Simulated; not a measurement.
This Sc2InSb3 structure is the end of a relaxation. The cell was found from a structure generator's guess, not taken from experiment.

These are results of DFT PBE, scalar-relativistic, plane waves, PAW, not measurements. Cutoff 420 eV, Γ-centred mesh, Gaussian smearing, no spin polarisation.

```
Sc In Sb
1.0
     6.60083    0.00000    0.00000
    -3.30042    5.71649    0.00000
     0.00000    0.00000    4.42484
Sc In Sb
2 1 3
Direct
  0.33333 0.66667 0.00000
  0.66667 0.33333 0.00000
  0.00000 0.00000 0.00000
  0.00000 0.50000 0.50000
  0.50000 0.50000 0.50000
  0.50000 0.00000 0.50000
```

Energies over the elements count from the elements' standard structures at the same level, with no fitted energy shifts.

**Question.** What space group does it have?

**Answer.** P6/mmm (No. 191). Conventional cell: a = 6.601 Å, c = 4.425 Å. Around Sc lie 6 Sb at 2.92 Å, 3 Sc at 3.81 Å and 3 In at 3.81 Å; In is surrounded by 6 Sc at 3.81 Å and 12 Sb at 3.97 Å; Sb is surrounded by 4 Sc at 2.92 Å, 4 Sb at 3.30 Å and 4 In at 3.97 Å.

**Question.** How far does it lie from the elements in energy?

**Answer.** −0.44 eV/atom.

**Question.** Is it a metal?

**Answer.** Yes, bands cross the Fermi level on the 6×6×8 mesh.

**Question.** From what recipe could a structure generator have reached it?

**Answer.** One such recipe: species swapped into a database cell of NdAl3Pd2 (P6/mmm, No. 191). Other recipes can lead to the same cell.

The last run used a 6×6×8 mesh (in the run's order of axes) for its 6-atom cell and Gaussian smearing of 0.10 eV. These runs have no spin–orbit coupling, which can matter for Sb. A structure relaxed within its symmetry needn't be a true minimum. Another cell of the same search, in I4/mmm, lies 109 meV/atom lower, so this cell isn't the stable form at this level.

Wall time of the runs with 6 atoms in the input, where recorded: PBE single point, 21 s; PBE cell relaxation (3 runs), 33 s to 3.7 min each. They ran on one thread of Arm Neoverse V2. Launch command: `dft run input.yaml --threads 1 --pin off --max-ram 2560MiB --backend cpu --events-out ev --progress --plain --runs-dir out`. This isn't a like-for-like benchmark. The hosts were shared, so the times are rough. The program was a development build.
